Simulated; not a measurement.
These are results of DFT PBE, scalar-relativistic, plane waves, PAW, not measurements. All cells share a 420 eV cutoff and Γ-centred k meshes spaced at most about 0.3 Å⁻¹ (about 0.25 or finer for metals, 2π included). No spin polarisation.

Each guess is relaxed in cell and atoms at zero pressure, on a coarse mesh first where it starts far from rest and then on a converged one. The steps can't lower the symmetry of the start, but it can rise. Energies are static (0 K, no zero-point motion).

Two unrelaxed guesses for RbP₃:

A.

```
CELL_PARAMETERS angstrom
5.07636 0.00000 0.00000
0.00000 5.07636 0.00000
0.00000 0.00000 5.07636
ATOMIC_POSITIONS crystal
Rb 0.00000 0.00000 0.00000
P 0.00000 0.50000 0.50000
P 0.50000 0.50000 0.00000
P 0.50000 0.00000 0.50000
```

B.

```
CELL_PARAMETERS angstrom
4.47539 0.00000 0.00000
0.00000 4.47539 0.00000
0.00000 0.00000 4.47539
ATOMIC_POSITIONS crystal
Rb 0.00000 0.00000 0.00000
P 0.00000 0.50000 0.50000
P 0.50000 0.00000 0.50000
P 0.50000 0.50000 0.00000
```

Task: Which guess leads to the lower structure, and by how much?

Result: Both fall into one structure. A: Pm-3m at 32.7 Å³/atom → Pm-3m (Cu3Au (L1_2) type) at 20.7 Å³/atom; B: Pm-3m at 22.4 Å³/atom → Pm-3m (Cu3Au (L1_2) type) at 20.7 Å³/atom. Conventional cell: a = 4.362 Å. Around Rb lie 12 P at 3.08 Å; P is surrounded by 4 Rb at 3.08 Å and 8 P at 3.08 Å.

```xyz
4
Lattice="4.3619 0.0000 0.0000 0.0000 4.3619 0.0000 0.0000 0.0000 4.3619" Properties=species:S:1:pos:R:3 pbc="T T T"
Rb    0.0000    0.0000    0.0000
P     0.0000    2.1810    2.1810
P     2.1810    0.0000    2.1810
P     2.1810    2.1810    0.0000
```

Ends held by symmetry can be saddle points. This end isn't the lowest form computed: that has space group R-3m (No. 166) and lies 0.95 eV/atom below it. Even the lowest of the cells shown lies +0.85 eV/atom against the elements. Some structure types and database cells were kept out of the candidates from the start, so a known form may be missing.
